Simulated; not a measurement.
# Rb$_{2}$PtC$_{2}$, a known structure type with other elements, at an estimated volume

```
CELL_PARAMETERS angstrom
5.66148 0.00000 0.00000
-2.83074 4.90298 0.00000
0.00000 0.00000 5.25855
ATOMIC_POSITIONS crystal
C 0.00000 0.00000 0.37950
C 0.00000 0.00000 0.62050
Rb 0.33330 0.66670 0.26830
Rb 0.66670 0.33330 0.73170
Pt 0.00000 0.00000 0.00000
```

Single point with PBE, no spin polarisation. Cutoff 420 eV, PAW datasets, 7×7×7 Γ-centred k mesh, fermi-dirac filling (width 0.1 eV).

- Electronic structure: The gap is 1.05 eV, indirect (the least direct gap found is 1.06 eV).
- Stress: The pressure is -1.3 GPa (compression positive), so with the atoms held at these fractions the cell would first shrink; the forces are large, so a full relaxation may end otherwise.
- Forces: The largest is on C2 (and as large on other atoms): 0.94 eV/Å, components (0.00, 0.00, 0.94). It makes 180° with the line to a nearest neighbour, C1 at 1.27 Å, pointing away from it.
- Formation energy: -0.06 eV an atom against the elements' usual phases (free molecules for gases, crystals otherwise, with no correction for O₂ or N₂), so it is bound against them; other compounds may still compete. Relaxing would lower it.

Origin: a known structure type with other elements, at an estimated volume, so it need not be a known compound. Caveats: no spin-orbit coupling, which can shift this gap by tenths of an eV; the mesh misses a band edge that the path finds.

Time and hardware: the run behind this (5 atoms in its input) needed 54 s of wall time on one thread (processor not recorded). The program was a development build.
